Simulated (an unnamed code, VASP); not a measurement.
**Sr3SnO: VASP beside the unnamed code**

INCAR

```
SYSTEM = Sr3SnO
ALGO     = Normal         ! electronic algorithm
EDIFF    = 1E-6           ! SCF threshold, eV
ENCUT    = 520            ! plane-wave cutoff, eV
GGA      = PS             ! functional
ISIF     = 2              ! what is computed and relaxed
ISMEAR   = 0              ! smearing method
LASPH    = .TRUE.         ! aspherical terms in the spheres
LCHARG   = .FALSE.        ! write CHGCAR
LREAL    = .FALSE.        ! projectors in reciprocal space
LWAVE    = .FALSE.        ! write WAVECAR
NBANDS   = 33             ! bands
NELM     = 100            ! most SCF steps
PREC     = Accurate       ! precision mode
SIGMA    = 0.05           ! smearing width, eV
```

The input KPOINTS:

```
k-points
0
G
  4 4 4
  0 0 0
```

POSCAR

```
Sr3SnO
1.0
    5.1334224808      0.0000000000      0.0000000000
    0.0000000000      5.1334224808      0.0000000000
    0.0000000000      0.0000000000      5.1334224808
Sn O Sr
1 1 3
Direct
    0.0000000000      0.0000000000      0.0000000000
    0.5000000000      0.5000000000      0.5000000000
    0.5000000000      0.5000000000      0.0000000000
    0.5000000000      0.0000000000      0.5000000000
    0.0000000000      0.5000000000      0.5000000000
```

Input for the unnamed code:

```yaml
crystal:
  lattice:
    - [5.1334224808, 0.0, 0.0]
    - [0.0, 5.1334224808, 0.0]
    - [0.0, 0.0, 5.1334224808]
  atoms:
    - { symbol: Sn, position: [0.0, 0.0, 0.0] }
    - { symbol: O, position: [0.5, 0.5, 0.5] }
    - { symbol: Sr, position: [0.5, 0.5, 0.0] }
    - { symbol: Sr, position: [0.5, 0.0, 0.5] }
    - { symbol: Sr, position: [0.0, 0.5, 0.5] }
basis:
  ecutwfc: 420
kpoints:
  mp_grid: { grid: [4, 4, 4] }
hamiltonian:
  xc: pbesol
scf:
  occupations: { method: gaussian, width: 0.05 }
output:
  forces: true
  stress: true
  eigenvalues: true
```

The cell was built by a generator and isn't the measured one.

Alike in both runs: task single point; functional PBEsol; k mesh 4 × 4 × 4; occupations gaussian, width 0.05 eV; no spin polarisation.

|  | VASP | unnamed code |
| --- | --- | --- |
| version | VASP 6.6.1 | unnamed code |
| potentials or method | VASP PAW PBE potentials, release 64 (Sn_d, O, Sr_sv) | scalar-relativistic, plane waves, PAW |
| plane-wave cutoff (eV) | 520 | 420 |
| valence electrons in the cell | 50 | 50 |

|  | VASP | unnamed code | unnamed code less VASP |
| --- | --- | --- | --- |
| gap on the k mesh at the Fermi level (eV) | none | none | - |
| pressure (GPa) | -1.0 | -1.2 | -0.20 |

A gap of «none» marks a metal or a gap that the smearing closes.

Caveats: the PAW data sets were made with another functional, which shifts forces and pressure a little (VASP).

How long it took:

- unnamed code: 6.3 s of wall time on 1 thread of an Arm Neoverse N1, started by `dft run input.yaml --threads 1 --pin off --max-ram 1228MiB --backend cpu --events-out ev --progress --plain --runs-dir out`.

Each run was timed once on a host shared with other jobs, which can slow it. A run may also have computed things that aren't shown. The unnamed code was a development build. These times show the scale of the cost.
